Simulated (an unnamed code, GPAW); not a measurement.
# BN in line between two Cu chains: relaxation, then transmission at several levels

Aim: the conductance of BN in line between two Cu chains after relaxation, and whether geometry, basis or functional moves it most.

Calculated with GPAW 26.7.0 and the unnamed code; unnamed-code plane waves; relaxation of the junction with the lead ends held, in the first sound run; inputs show where later runs differ.

## 1. The structure

The cell holds 14 atoms: 12 Cu, 1 B and 1 N. Cell: a = 9.000 Å, b = 9.000 Å, c = 30.200 Å, α = 90.0°, β = 90.0°, γ = 90.0°. Regions: left lead, 6 atoms (6 Cu); channel, 2 atoms (1 B and 1 N); right lead, 6 atoms (6 Cu). Vacuum lies along a and b. The structure is stacked along c, and the current runs across the ab planes.

## 2. Relaxation

Transmission follows bond lengths closely, so the atoms between the held lead ends are relaxed first, from a slightly shaken start that lets symmetry break.

Contents of input.yaml:

```yaml
crystal:
  lattice:
    - [9.0, 0.0, 0.0]
    - [0.0, 9.0, 0.0]
    - [0.0, 0.0, 30.1998]
  atoms:
    - { symbol: Cu, position: [0.5, 0.5, 0.0380797224] }
    - { symbol: Cu, position: [0.5, 0.5, 0.1142391671] }
    - { symbol: Cu, position: [0.5, 0.5, 0.1903986119] }
    - { symbol: Cu, position: [0.5, 0.5, 0.2665580567] }
    - { symbol: Cu, position: [0.5023183992, 0.4967350861, 0.3411544212] }
    - { symbol: Cu, position: [0.4902500981, 0.4988225595, 0.4201162985] }
    - { symbol: B, position: [0.5001102421, 0.5017061468, 0.4832183374] }
    - { symbol: "N", position: [0.4970595138, 0.5088409557, 0.5237151489] }
    - { symbol: Cu, position: [0.5012451769, 0.5091319361, 0.5810095573] }
    - { symbol: Cu, position: [0.5003809817, 0.4982937349, 0.6576148118] }
    - { symbol: Cu, position: [0.5, 0.5, 0.7334419433] }
    - { symbol: Cu, position: [0.5, 0.5, 0.8096013881] }
    - { symbol: Cu, position: [0.5, 0.5, 0.8857608329] }
    - { symbol: Cu, position: [0.5, 0.5, 0.9619202776] }
kpoints:
  mp_grid: { grid: [1, 1, 3] }
hamiltonian:
  xc: pbe
scf:
  occupations: { method: fermi_dirac, width: 0.1 }
relax:
  f_tol: 0.03
  max_steps: 80
  constraints: [{ sites: [0, 1, 2, 3, 10, 11, 12, 13] }]
```

Run with:

```sh
$ dft run input.yaml --threads 4 --pin off --max-ram 8192MiB --backend cpu --events-out ev --progress --plain --runs-dir out
```

Numbers of over 12 decimals in the logs are rounded to 6 here.

What it wrote:

```text
Engine: dft, x86_64-unknown-linux-gnu
Pseudopotentials: kind: paw
Pseudopotential: Cu, paw, valence charge 19, recommended cutoff 420 eV (normal), Cu.paw
Pseudopotential: B, paw, valence charge 3, recommended cutoff 420 eV (normal), B.paw
Pseudopotential: N, paw, valence charge 5, recommended cutoff 420 eV (normal), N.paw
Functional definition: PBE
  parameter kappa = 0.804
  parameter beta = 0.066725
  exchange = pbe_x(kappa = kappa, mu = beta*pi^2/3)
  correlation = pbe_c(beta = beta)
Crystal: 14 atoms, lattice volume = 2446.184 Å³
Basis set: ecut = 420 eV, 47809 PW (Γ), exchange–correlation on 128×128×432 points (8 copies of the dense FFT grid, shifted against one another)
Bands: 142, of which v1, the nominal top of the filled ones, is band 118 counted from 1 (117 counted from 0)
Symmetry: 1 space group operations
Space group: P1 (ITA 1), of the structure as read, at distance tolerance 1.3e-4 Å
k-points: 2 of 3 (time reversal used)
Non-local potential: Cu, projectors of the file, l = 0: 3, l = 1: 2, l = 2: 3, l = 3: 1
Non-local potential: B, projectors of the file, l = 0: 2, l = 1: 2, l = 2: 1
Non-local potential: N, projectors of the file, l = 0: 2, l = 1: 2, l = 2: 1
PAW form: soft (Blöchl's): semilocal exchange-correlation on the pseudo side does not see the compensation charge
PAW one-centre angular grid: Cu, 590 points (default); XC on 64 Gauss nodes
PAW one-centre angular grid: B, 110 points (default); XC on 64 Gauss nodes
PAW one-centre angular grid: N, 110 points (default); XC on 64 Gauss nodes
Initial density: superposition of atomic densities (neutral atoms: chi_scale 0, normalization atom), corrected by the library's trained network
Initial wavefunctions: pseudopotential atomic-orbital guess
Functional: x = pbe(κ = 0.804, μ = 0.219515), c = pbe(β = 0.066725)
SCF iter   1: F=—  HF=-80017.222393 eV  |F-HF|=—  |Δ(HF+E_count)|=         —  Δρ=8.92e-3  dr2=8.30e0  ethr=1.77e-3  ⟨swp⟩=8.0  Hψ=1212  notcnv=0  defer=4
preconditioner: auto → LDOS  [insulator: Δε(μ)=0.445 eV  Ē_g=5.142 eV  σ=0.100 eV  W_gap=0.72  n_scr=260 (ndim 8)  ℏωp=8.9 eV  f_vac=0.802  D(μ)=17.85/eV (n_scr^D=66)  ε∞_Penn≈4.0  β→1.0]
SCF iter   2: F=—  HF=-80017.817875 eV  |F-HF|=—  |Δ(HF+E_count)|=   5.95e-1  Δρ=2.86e-2  dr2=4.54e1  ethr=1.77e-3  ⟨swp⟩=3.0  Hψ=395  notcnv=0  defer=20  recentre
SCF iter   3: F=—  HF=-80017.025688 eV  |F-HF|=—  |Δ(HF+E_count)|=   7.92e-1  Δρ=6.34e-3  dr2=3.25e0  ethr=1.77e-3  ⟨swp⟩=3.0  Hψ=512  notcnv=0  defer=18
SCF iter   4: F=—  HF=-80016.871215 eV  |F-HF|=—  |Δ(HF+E_count)|=   1.54e-1  Δρ=4.54e-3  dr2=1.42e0  ethr=1.38e-3  ⟨swp⟩=1.0  Hψ=328  notcnv=0  defer=18
SCF iter   5: F=—  HF=-80016.803154 eV  |F-HF|=—  |Δ(HF+E_count)|=   6.81e-2  Δρ=2.04e-3  dr2=1.64e-1  ethr=6.04e-4  ⟨swp⟩=2.0  Hψ=271  notcnv=0  defer=23
SCF iter   6: F=—  HF=-80016.809141 eV  |F-HF|=—  |Δ(HF+E_count)|=   5.99e-3  Δρ=1.40e-3  dr2=8.63e-2  ethr=6.96e-5  ⟨swp⟩=2.0  Hψ=334  notcnv=0  defer=22
SCF iter   7: F=—  HF=-80016.810703 eV  |F-HF|=—  |Δ(HF+E_count)|=   1.56e-3  Δρ=6.09e-4  dr2=1.42e-2  ethr=3.66e-5  ⟨swp⟩=1.0  Hψ=262  notcnv=0  defer=22
SCF iter   8: F=—  HF=-80016.812079 eV  |F-HF|=—  |Δ(HF+E_count)|=   1.38e-3  Δρ=3.95e-4  dr2=5.99e-3  ethr=6.02e-6  ⟨swp⟩=1.0  Hψ=262  notcnv=0  defer=22
SCF iter   9: F=—  HF=-80016.814492 eV  |F-HF|=—  |Δ(HF+E_count)|=   2.41e-3  Δρ=2.38e-4  dr2=1.47e-3  ethr=2.54e-6  ⟨swp⟩=1.0  Hψ=262  notcnv=0  defer=22
SCF iter  10: F=—  HF=-80016.815038 eV  |F-HF|=—  |Δ(HF+E_count)|=   5.47e-4  Δρ=1.50e-4  dr2=5.72e-4  ethr=6.22e-7  ⟨swp⟩=1.0  Hψ=262  notcnv=0  defer=22
SCF iter  11: F=—  HF=-80016.815213 eV  |F-HF|=—  |Δ(HF+E_count)|=   1.75e-4  Δρ=1.19e-4  dr2=5.08e-4  ethr=2.42e-7  ⟨swp⟩=2.0  Hψ=280  notcnv=0  defer=22
SCF iter  12: F=—  HF=-80016.815216 eV  |F-HF|=—  |Δ(HF+E_count)|=   2.88e-6  Δρ=5.58e-5  dr2=1.19e-4  ethr=2.15e-7  ⟨swp⟩=1.0  Hψ=262  notcnv=0  defer=22
SCF iter  13: F=—  HF=-80016.815262 eV  |F-HF|=—  |Δ(HF+E_count)|=   4.53e-5  Δρ=3.59e-5  dr2=3.32e-5  ethr=5.03e-8  ⟨swp⟩=2.0  Hψ=297  notcnv=0  defer=22
SCF iter  14: F=-80016.815308 eV  HF=-80016.815297 eV  |F-HF|=1.18e-5  |Δ(HF+E_count)|=   3.51e-5  Δρ=1.49e-5  dr2=7.27e-6  ethr=9.53e-9  ⟨swp⟩=4.0  Hψ=874  notcnv=0
SCF 1 converged in 14 iterations: F = -80016.815308 eV  dr2 = 7.27e-6
  greatest PAW one-centre occupation: 1.000 electrons in one spin orbital (limit 2), on the Cu atom at site 10 (counted from 0), in its partial waves of l = 0
relax step   1: F+E_penalty+E_count = -80016.81530846 eV  Δ(F+E_penalty+E_count) = +0.000e0 eV  max|allowed force component| = 4.585e0 eV/Å  Δτ_max = 0.0000 Å  (14 SCF iters, dr2 threshold 2.25e-5 eV, accepted)
Initial density: handed on by an earlier stage of this run
Initial wavefunctions: those handed on with the density
iter 1 solved again at ethr=8.20e-4 eV; its pass at ethr=3.10e-3 eV (dr2=1.93e0 eV) is discarded
SCF iter   1: F=—  HF=-80017.030547 eV  |F-HF|=—  |Δ(HF+E_count)|=         —  Δρ=5.25e-3  dr2=1.87e0  ethr=8.20e-4  ⟨swp⟩=2.5  Hψ=865  notcnv=0  defer=20
preconditioner: auto → LDOS  [insulator: Δε(μ)=0.393 eV  Ē_g=5.078 eV  σ=0.100 eV  W_gap=0.63  n_scr=260 (ndim 8)  ℏωp=8.9 eV  f_vac=0.806  D(μ)=16.49/eV (n_scr^D=66)  ε∞_Penn≈4.1  β→1.0]
SCF iter   2: F=—  HF=-80016.915769 eV  |F-HF|=—  |Δ(HF+E_count)|=   1.15e-1  Δρ=2.51e-3  dr2=1.38e-1  ethr=7.94e-4  ⟨swp⟩=2.0  Hψ=288  notcnv=0  defer=20
SCF iter   3: F=—  HF=-80016.982341 eV  |F-HF|=—  |Δ(HF+E_count)|=   6.66e-2  Δρ=3.65e-3  dr2=3.45e-1  ethr=5.83e-5  ⟨swp⟩=2.0  Hψ=528  notcnv=0  defer=20
SCF iter   4: F=—  HF=-80016.964634 eV  |F-HF|=—  |Δ(HF+E_count)|=   1.77e-2  Δρ=1.95e-3  dr2=7.80e-2  ethr=5.83e-5  ⟨swp⟩=2.0  Hψ=542  notcnv=0  defer=20
SCF iter   5: F=—  HF=-80016.961521 eV  |F-HF|=—  |Δ(HF+E_count)|=   3.11e-3  Δρ=1.49e-3  dr2=5.13e-2  ethr=3.31e-5  ⟨swp⟩=1.0  Hψ=264  notcnv=0  defer=20
SCF iter   6: F=—  HF=-80016.957763 eV  |F-HF|=—  |Δ(HF+E_count)|=   3.76e-3  Δρ=9.15e-4  dr2=2.12e-2  ethr=2.17e-5  ⟨swp⟩=1.0  Hψ=264  notcnv=0  defer=20
SCF iter   7: F=—  HF=-80016.953743 eV  |F-HF|=—  |Δ(HF+E_count)|=   4.02e-3  Δρ=4.57e-4  dr2=4.99e-3  ethr=8.97e-6  ⟨swp⟩=2.0  Hψ=266  notcnv=0  defer=20
SCF iter   8: F=—  HF=-80016.956794 eV  |F-HF|=—  |Δ(HF+E_count)|=   3.05e-3  Δρ=2.79e-4  dr2=2.24e-3  ethr=2.12e-6  ⟨swp⟩=1.0  Hψ=264  notcnv=0  defer=20
SCF iter   9: F=—  HF=-80016.958599 eV  |F-HF|=—  |Δ(HF+E_count)|=   1.80e-3  Δρ=2.03e-4  dr2=1.13e-3  ethr=9.48e-7  ⟨swp⟩=1.5  Hψ=265  notcnv=0  defer=20
SCF iter  10: F=—  HF=-80016.958428 eV  |F-HF|=—  |Δ(HF+E_count)|=   1.71e-4  Δρ=1.31e-4  dr2=3.89e-4  ethr=4.79e-7  ⟨swp⟩=1.0  Hψ=264  notcnv=0  defer=20
[...]
SCF iter   5: F=—  HF=-80017.103321 eV  |F-HF|=—  |Δ(HF+E_count)|=   1.43e-2  Δρ=6.24e-4  dr2=1.07e-2  ethr=5.91e-5  ⟨swp⟩=2.0  Hψ=386  notcnv=0  defer=20
SCF iter   6: F=—  HF=-80017.107988 eV  |F-HF|=—  |Δ(HF+E_count)|=   4.67e-3  Δρ=4.38e-4  dr2=6.08e-3  ethr=4.53e-6  ⟨swp⟩=2.0  Hψ=303  notcnv=0  defer=20
SCF iter   7: F=—  HF=-80017.109332 eV  |F-HF|=—  |Δ(HF+E_count)|=   1.34e-3  Δρ=4.88e-4  dr2=5.47e-3  ethr=2.57e-6  ⟨swp⟩=1.0  Hψ=264  notcnv=0  defer=20
SCF iter   8: F=—  HF=-80017.108312 eV  |F-HF|=—  |Δ(HF+E_count)|=   1.02e-3  Δρ=2.21e-4  dr2=1.23e-3  ethr=2.32e-6  ⟨swp⟩=2.0  Hψ=266  notcnv=0  defer=20
SCF iter   9: F=—  HF=-80017.108853 eV  |F-HF|=—  |Δ(HF+E_count)|=   5.41e-4  Δρ=1.44e-4  dr2=5.86e-4  ethr=5.20e-7  ⟨swp⟩=1.0  Hψ=264  notcnv=0  defer=20
SCF iter  10: F=—  HF=-80017.109547 eV  |F-HF|=—  |Δ(HF+E_count)|=   6.93e-4  Δρ=1.52e-4  dr2=4.78e-4  ethr=2.48e-7  ⟨swp⟩=2.0  Hψ=404  notcnv=0  defer=20
SCF iter  11: F=—  HF=-80017.109626 eV  |F-HF|=—  |Δ(HF+E_count)|=   7.93e-5  Δρ=5.86e-5  dr2=9.06e-5  ethr=2.03e-7  ⟨swp⟩=2.5  Hψ=405  notcnv=0  defer=20
SCF iter  12: F=-80017.109680 eV  HF=-80017.109655 eV  |F-HF|=2.50e-5  |Δ(HF+E_count)|=   2.92e-5  Δρ=3.19e-5  dr2=3.03e-5  ethr=3.37e-8  ⟨swp⟩=4.0  Hψ=862  notcnv=0
SCF 3 converged in 12 iterations: F = -80017.109680 eV  dr2 = 3.03e-5
relax step   3: F+E_penalty+E_count = -80017.10968018 eV  Δ(F+E_penalty+E_count) = -1.506e-1 eV  max|allowed force component| = 9.374e-1 eV/Å  Δτ_max = 0.1963 Å  (12 SCF iters, dr2 threshold 7.96e-5 eV, accepted)
[... from here on, the SCF cycles and remarks between the steps are left out ...]
relax step   4: F+E_penalty+E_count = -80017.25762707 eV  Δ(F+E_penalty+E_count) = -1.479e-1 eV  max|allowed force component| = 1.352e0 eV/Å  Δτ_max = 0.1933 Å  (11 SCF iters, dr2 threshold 5.49e-5 eV, accepted)
relax step   5: F+E_penalty+E_count = -80017.32821708 eV  Δ(F+E_penalty+E_count) = -7.059e-2 eV  max|allowed force component| = 4.746e-1 eV/Å  Δτ_max = 0.1949 Å  (9 SCF iters, dr2 threshold 1.00e-4 eV, accepted)
relax step   6: F+E_penalty+E_count = -80017.34088151 eV  Δ(F+E_penalty+E_count) = -1.266e-2 eV  max|allowed force component| = 1.783e-1 eV/Å  Δτ_max = 0.2000 Å  (13 SCF iters, dr2 threshold 2.78e-5 eV, accepted)
relax step   7: F+E_penalty+E_count = -80017.34347728 eV  Δ(F+E_penalty+E_count) = -2.596e-3 eV  max|allowed force component| = 5.998e-2 eV/Å  Δτ_max = 0.0627 Å  (10 SCF iters, dr2 threshold 3.92e-6 eV, accepted)
relax step   8: F+E_penalty+E_count = -80017.34471888 eV  Δ(F+E_penalty+E_count) = -1.242e-3 eV  max|allowed force component| = 3.110e-2 eV/Å  Δτ_max = 0.0354 Å  (11 SCF iters, accepted)
relax step   9: F+E_penalty+E_count = -80017.34562698 eV  Δ(F+E_penalty+E_count) = -9.081e-4 eV  max|allowed force component| = 6.636e-3 eV/Å  Δτ_max = 0.0530 Å  (12 SCF iters, accepted)
relax step  10: F+E_penalty+E_count = -80017.34596134 eV  Δ(F+E_penalty+E_count) = -3.344e-4 eV  max|allowed force component| = 1.685e-2 eV/Å  Δτ_max = 0.0546 Å  (12 SCF iters, accepted)
relax step  11: F+E_penalty+E_count = -80017.34612574 eV  Δ(F+E_penalty+E_count) = -1.644e-4 eV  max|allowed force component| = 2.204e-2 eV/Å  Δτ_max = 0.0368 Å  (11 SCF iters, accepted)
SCF iter   1: F=—  HF=-80017.349694 eV  |F-HF|=—  |Δ(HF+E_count)|=         —  Δρ=8.49e-4  dr2=1.03e-2  ethr=7.08e-5  ⟨swp⟩=3.0  Hψ=526  notcnv=0  defer=23
preconditioner: auto → LDOS  [metal: Δε(μ)=0.071 eV  Ē_g=4.911 eV  σ=0.100 eV  W_gap=0.17  n_scr=260 (ndim 8)  ℏωp=8.9 eV  f_vac=0.803  D(μ)=15.31/eV (n_scr^D=50)  β→1.0]
SCF iter   2: F=—  HF=-80017.346621 eV  |F-HF|=—  |Δ(HF+E_count)|=   3.07e-3  Δρ=3.45e-4  dr2=3.78e-3  ethr=4.36e-6  ⟨swp⟩=2.0  Hψ=540  notcnv=0  defer=23
SCF iter   3: F=—  HF=-80017.345810 eV  |F-HF|=—  |Δ(HF+E_count)|=   8.12e-4  Δρ=2.11e-4  dr2=7.09e-4  ethr=1.60e-6  ⟨swp⟩=2.0  Hψ=429  notcnv=0  defer=23
SCF iter   4: F=—  HF=-80017.345750 eV  |F-HF|=—  |Δ(HF+E_count)|=   5.98e-5  Δρ=1.21e-4  dr2=2.34e-4  ethr=3.01e-7  ⟨swp⟩=2.0  Hψ=479  notcnv=0  defer=23
SCF iter   5: F=—  HF=-80017.345776 eV  |F-HF|=—  |Δ(HF+E_count)|=   2.60e-5  Δρ=4.13e-5  dr2=3.23e-5  ethr=9.91e-8  ⟨swp⟩=2.0  Hψ=347  notcnv=0  defer=23
SCF iter   6: F=—  HF=-80017.346341 eV  |F-HF|=—  |Δ(HF+E_count)|=   5.64e-4  Δρ=1.97e-5  dr2=7.71e-6  ethr=1.37e-8  ⟨swp⟩=2.0  Hψ=369  notcnv=0  defer=23
SCF iter   7: F=—  HF=-80017.346344 eV  |F-HF|=—  |Δ(HF+E_count)|=   3.71e-6  Δρ=7.31e-6  dr2=1.47e-6  ethr=3.27e-9  ⟨swp⟩=2.0  Hψ=375  notcnv=0  defer=23
SCF iter   8: F=—  HF=-80017.346346 eV  |F-HF|=—  |Δ(HF+E_count)|=   2.08e-6  Δρ=4.30e-6  dr2=4.26e-7  ethr=6.22e-10  ⟨swp⟩=2.0  Hψ=399  notcnv=0  defer=23
SCF iter   9: F=—  HF=-80017.346347 eV  |F-HF|=—  |Δ(HF+E_count)|=   1.30e-7  Δρ=2.47e-6  dr2=1.51e-7  ethr=1.80e-10  ⟨swp⟩=2.0  Hψ=329  notcnv=0  defer=23
SCF iter  10: F=-80017.346347 eV  HF=-80017.346347 eV  |F-HF|=5.24e-8  |Δ(HF+E_count)|=   6.51e-8  Δρ=2.01e-6  dr2=9.92e-8  ethr=4.24e-11  ⟨swp⟩=4.0  Hψ=872  notcnv=0
SCF 12 converged in 10 iterations: F = -80017.346347 eV  dr2 = 9.92e-8
relax step  12: F+E_penalty+E_count = -80017.34634653 eV  Δ(F+E_penalty+E_count) = -2.208e-4 eV  max|allowed force component| = 2.510e-2 eV/Å  Δτ_max = 0.0463 Å  (10 SCF iters, accepted)
SCF converged after 10 iterations
Free energy (F): -80017.346347 eV
Harris-Foulkes:  -80017.346347 eV  (|F-HF|=5.24e-8)
Internal energy: -80016.773639 eV  (E = F + TS)
E sigma→0 (E₀):  -80017.059993 eV
Entropy (-TS):   -0.572708 eV (-40.908 meV/atom)
Fermi energy:    -3.989126 eV
--- Per-component energies (eV) ---
  E_band       = -8694.032852
  E_kinetic    = 3766.186851
  E_local      = -120620.626651  (includes V_loc(G=0)·N_el)
  E_nonlocal   = 4850.441750
  E_hartree    = 55191.343462
  E_xc         = -1120.031754
  E_vxc        = -1435.702156  (∫ρ·V_xc dr)
  E_paw        = -20264.574380  (= ΣΔE_a)
  E_vpaw       = -5637.028332  (= ΣTr[D̂ρ^β])
  E_aug_tail   = 0.003500  (compensation charges beyond the density's cutoff)
  E_ewald      = -1819.516416
  E_smearing   = -0.572708  (= −TS)
  E_closure    = 0.000000  (closes the sum)
  Σ components = -80017.346347   (vs F -80017.346347, Δ=0.00e0)
--- Forces (eV/Å), atoms counted from 1 ---
  atom   1  Cu    -0.00573700     0.00331264     0.02511484
  atom   2  Cu    -0.00227206    -0.00009399    -0.00536746
  atom   3  Cu     0.05607746    -0.02259674    -0.00966902
  atom   4  Cu    -0.05195137     0.01236623     0.59725342
  atom   5  Cu    -0.00540034    -0.00007249    -0.00197621
  atom   6  Cu     0.00348009     0.00284594     0.00059944
  atom   7  B      0.00956132    -0.00231554     0.01965986
  atom   8  N     -0.01608593     0.00096369    -0.02509552
  atom   9  Cu     0.00304394     0.00197978     0.00416499
  atom  10  Cu     0.00205376     0.00008350     0.00142490
  atom  11  Cu     0.01110165     0.06279274    -0.56028951
  atom  12  Cu    -0.00403236    -0.06881572    -0.04787874
  atom  13  Cu     0.00070187     0.00204449     0.03687864
  atom  14  Cu    -0.00052725     0.00745496    -0.03481858
  max |Σ_I F_I| component: 5.05e-5 eV/Å
--- Relaxed structure (12 steps of the walk, 12 accepted, 0 SCFs on fresh bases) ---
  F+E_penalty+E_count = -80017.34634653 eV   max|allowed force component| = 2.510e-2 eV/Å
  atoms:
    - { symbol: Cu, position: [0.5, 0.5, 0.038080] }
    - { symbol: Cu, position: [0.5, 0.5, 0.114239] }
    - { symbol: Cu, position: [0.5, 0.5, 0.190399] }
    - { symbol: Cu, position: [0.5, 0.5, 0.2665580567] }
    - { symbol: Cu, position: [0.564664, 0.476102, 0.343287] }
    - { symbol: Cu, position: [0.467529, 0.502553, 0.419868] }
    - { symbol: B, position: [0.498595, 0.492986, 0.483285] }
    - { symbol: N, position: [0.509361, 0.495877, 0.525909] }
    - { symbol: Cu, position: [0.506826, 0.505923, 0.584947] }
    - { symbol: Cu, position: [0.492924, 0.409408, 0.658597] }
    - { symbol: Cu, position: [0.5, 0.5, 0.733442] }
    - { symbol: Cu, position: [0.5, 0.5, 0.809601] }
    - { symbol: Cu, position: [0.5, 0.5, 0.885761] }
    - { symbol: Cu, position: [0.5, 0.5, 0.961920] }
```

Elapsed: 3.8 min, on 4 threads of AMD EPYC 7R43, shared host; peak memory 3.1 GiB.

Relaxation path:

```tsv
step	energy less that of the first step (eV)	largest force component (eV/Å)
1	0.0000	4.5847
2	-0.1438	1.1283
3	-0.2944	0.9374
4	-0.4423	1.3515
5	-0.5129	0.4746
6	-0.5256	0.1783
7	-0.5282	0.0600
8	-0.5294	0.0311
9	-0.5303	0.0066
10	-0.5307	0.0168
11	-0.5308	0.0220
12	-0.5310	0.0251
```

The atoms that moved most (Å):

```tsv
atom	dx	dy	dz	length
Cu10	-0.067	-0.800	0.030	0.803
Cu5	0.561	-0.186	0.064	0.595
Cu6	-0.204	0.034	-0.007	0.207
N8	0.111	-0.117	0.066	0.174
Cu9	0.050	-0.029	0.119	0.132
B7	-0.014	-0.078	0.002	0.080
```

This step gave:

```yaml
free_energy: -80017.3463 eV
smearing_term_ts: 0.5727 eV
symmetry_operations: 1
```

The relaxation lowered the energy of the cell by 0.531 eV.

(Continued in part 2 of 3.)

[Logs are printed without paths, hosts, clocks, repeated set-up lines and the standing remarks that a program may print on its own settings, such as how far it seeks lower states.]

[Hosts, paths, dates, database ids (printed as entryN), source tags and the programs' standing remarks are cut or masked in the printed files.]
